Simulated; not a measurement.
The calculation used an electronic-structure code, DFT PBE, scalar-relativistic, plane waves, PAW. Settings: cutoff 420 eV, Γ-centred meshes spaced at most about 0.3 Å⁻¹ (2π included), Gaussian smearing. No spin polarisation.

These are static total energies at zero pressure.

Compare these two cells of Al5BN6, each relaxed at this level.

1.

Space group Pmmm (No. 47). a = 2.806 Å, b = 4.041 Å, c = 8.447 Å, α = 90.00°, β = 90.00°, γ = 90.00°
```
atom  site  symmetry       x       y       z
  Al    2q       mm2  0.0000  0.0000  0.8288
  Al    1f       mmm  0.5000  0.5000  0.0000
  Al    2t       mm2  0.5000  0.5000  0.3419
   B    1c       mmm  0.0000  0.0000  0.5000
   N    2r       mm2  0.0000  0.5000  0.1694
   N    2s       mm2  0.5000  0.0000  0.3508
   N    1g       mmm  0.0000  0.5000  0.5000
   N    1b       mmm  0.5000  0.0000  0.0000
```

2.

Space group P-6m2 (No. 187). a = 3.239 Å, b = 3.239 Å, c = 12.499 Å, α = 90.00°, β = 90.00°, γ = 120.00°
```tsv
atom	site	symmetry	x	y	z
Al	2h	3m.	0.3333	0.6667	0.8448
Al	1d	-6m2	0.3333	0.6667	0.5000
Al	2i	3m.	0.6667	0.3333	0.3286
B	1e	-6m2	0.6667	0.3333	0.0000
N	1c	-6m2	0.3333	0.6667	0.0000
N	2h	3m.	0.3333	0.6667	0.3284
N	2i	3m.	0.6667	0.3333	0.8458
N	1f	-6m2	0.6667	0.3333	0.5000
```

Question: Which would you expect to be lower, and how large is the difference?

Answer: Cell 2 is lower, by 104 meV/atom. Cell 1 has Al and B ordered on rock salt sites, space group Pmmm (No. 47), 8.0 Å³/atom and a gap of 2.16 eV on its mesh; cell 2 has space group P-6m2 (No. 187), 9.5 Å³/atom and a gap of 2.49 eV. Counting B or N atoms around Al (for each partner element, those within 1.25 times its shortest distance or 1.15 times the sum of covalent radii, where it is the nearest in units of that sum or under 1.3; a plus sign parts groups by distance over the sum of covalent radii; a slash parts the counts of unlike sites), cell 1 has Al 6 and cell 2 has Al 3+2/5. The lower one is the more open, so pressure narrows the difference. In cell 1, Al on a site of symmetry mm2 has 6 N at 2.02–2.07 Å; around B lie 4 N at 1.89 Å and 2 N at 2.02 Å; N on a site of symmetry mm2 has 6 Al at 2.00–2.02 Å; 5 more sites not described. In cell 2, around Al on a site of symmetry 3m lie 4 N at 1.87–1.94 Å and 1 N at 2.16 Å; around B lie 5 N at 1.87–1.93 Å; around N on a site of symmetry -6m2 lie 3 B at 1.87 Å and 2 Al at 1.94 Å; 5 more sites not described. Both come from invented guesses.

Kohn–Sham gaps at this level usually fall short of measured ones. Cells relaxed within their symmetry can be saddle points.
